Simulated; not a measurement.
LuSb in the WC-type structure, explained

Level of theory: DFT, PBE, scalar-relativistic, no spin polarisation; plane waves to 420 eV with PAW datasets, Γ-centred 10×10×8 mesh, 0.05 eV Gaussian smearing. The datasets are the program's generated set soft_2.

This is a trial structure: such lanthanide and actinide compounds mostly take the rock-salt structure.

The relaxed structure (symmetry read at 0.01 Å). The structure is hexagonal, space group P-6m2 (No. 187). The conventional cell has a = 4.206 Å, b = 4.206 Å, c = 3.823 Å, α = 90.00°, β = 90.00°, γ = 120.00°. Lu (site symmetry -6m2) is surrounded by 6 Sb at 3.09 Å. Sb (site symmetry -6m2) is surrounded by 6 Lu at 3.09 Å. (Shells end 15 % past the nearest neighbour.)

Results at this level of theory:

| Quantity | Value |
| --- | --- |
| Volume | 29.28 Å³/atom |
| Band gap | zero (metallic) |
| Density of states at the Fermi level | about 0.07 states/(eV·atom) (so small a value isn't resolved on this mesh) |
| Bader charges | Lu 1.54; Sb -1.54 e |
| f electrons (orthogonalised atomic orbitals) | Lu 14.00 |
| Formation energy from the elements (0 K, uncorrected) | -0.75 eV/atom |
| Bulk modulus (Birch–Murnaghan) | 57 GPa |
| Pressure derivative B0′ | 4.0 |

Formal charges Lu³⁺, Sb³⁻ balance and leave closed shells on every ion, yet the run finds no gap: the anions' valence bands overlap the cations' empty bands by 0.2 eV on the mesh. Semilocal functionals make gaps too small, by up to about 1 eV in such compounds, so the real crystal may have a narrow gap or be a semimetal.

Bader charges against formal ones: Lu +1.54 (+3), Sb −1.54 (−3). The cations give up 51 % of the formal charge; Bader charges stay under formal ones because the anions' density reaches into the cations' basins, the more so the higher the formal charge and the softer the anion.

Question: How stiff is it, in energy terms?

Answer: B0·V0 = 57.4 GPa × 29.29 Å³ = 10.50 eV/atom sets the scale: near the minimum ΔE ≈ ½ B0 V0 x², with x = V/V0 − 1, and a pressure of 0.6 GPa squeezes the volume by about 1 %. At the ends of the curve: x = −5.5 % predicts 16.0 meV/atom and the run gives 17.6; x = +10.0 % predicts 52.1 meV/atom and the run gives 44.5. The curve is steeper than the parabola on the compressed side and flatter on the expanded side: the bulk modulus rises with pressure.

These numbers lack spin–orbit coupling.

Wall times with 2 atoms in the input, where recorded: PBE fixed-volume relaxation (7 runs), 11 to 26 s each; PBE single point, 30 s. They ran on 2 threads of Arm Neoverse V2. Launch command: `dft run input.yaml --threads 2 --pin off --max-ram 2662MiB --backend cpu --events-out ev --progress --plain --runs-dir out`. The times give a sense of scale, and aren't a controlled comparison. The hosts were shared, so the times are rough. The program was a development build.
